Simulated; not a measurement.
All numbers below come from an electronic-structure code, DFT PBE, scalar-relativistic, plane waves, PAW. Cutoff 420 eV, Γ-centred meshes of about 0.25 Å⁻¹ or finer for metals and 0.3 Å⁻¹ for insulators (2π included), Gaussian smearing. No spin polarisation.

Temperature and zero-point effects are left out.

Two relaxed structures of HfMg2O4:

A.

Space group Imma (No. 74). a = 6.102 Å, b = 6.314 Å, c = 8.750 Å, α = 90.00°, β = 90.00°, γ = 90.00°
| atom | site | symmetry | x | y | z |
| --- | --- | --- | --- | --- | --- |
| Mg | 4e | mm2 | 0.5000 | 0.2500 | 0.3645 |
| Mg | 4d | .2/m. | 0.2500 | 0.7500 | 0.2500 |
| Hf | 4b | 2/m.. | 0.0000 | 0.0000 | 0.5000 |
| O | 8i | .m. | 0.2310 | 0.2500 | 0.5030 |
| O | 8h | m.. | 0.5000 | 0.9827 | 0.2367 |

B.

Space group Pbam (No. 55). a = 5.201 Å, b = 10.031 Å, c = 3.124 Å, α = 90.00°, β = 90.00°, γ = 90.00°
| atom | site | symmetry | x | y | z |
| --- | --- | --- | --- | --- | --- |
| Mg | 4h | ..m | 0.0142 | 0.2881 | 0.5000 |
| Hf | 2a | ..2/m | 0.5000 | 0.5000 | 0.0000 |
| O | 4g | ..m | 0.7306 | 0.6730 | 0.0000 |
| O | 4h | ..m | 0.2943 | 0.5894 | 0.5000 |

Question: Which is lower in energy, and by how much?

Answer: A is lower, by 37 meV/atom. A has space group Imma (No. 74), 12.0 Å³/atom and a gap of 4.27 eV on its mesh; B has space group Pbam (No. 55), 11.6 Å³/atom and a gap of 4.20 eV. Counting O atoms around Hf and Mg (those within 1.25 times the shortest such distance or 1.15 times the sum of covalent radii; a slash parts the counts of unlike sites), A has Hf 6, Mg 4/6 and B has Hf 6, Mg 6. The lower one is the more open, so pressure narrows the difference. Both come from trial cells of a structure search.

Spin–orbit coupling, which can matter for Hf, is left out. Kohn–Sham gaps at this level usually fall short of measured ones. With atoms moved at random, A and B came back.

Wall-clock times, where recorded: PBE cell relaxation (2 runs, 14 atoms), 5.2 to 8.3 min each on one thread; PBE phonon run, 37 min on 3 threads. They ran on Intel Xeon at 2.7 GHz. Launch command of the longest: `dft run input.yaml --threads 3 --pin off --max-ram 7680MiB --backend cpu --events-out ev --progress --plain --runs-dir out`. Each time covers all that its run computed. The hosts were shared with other jobs. The program was a development build.
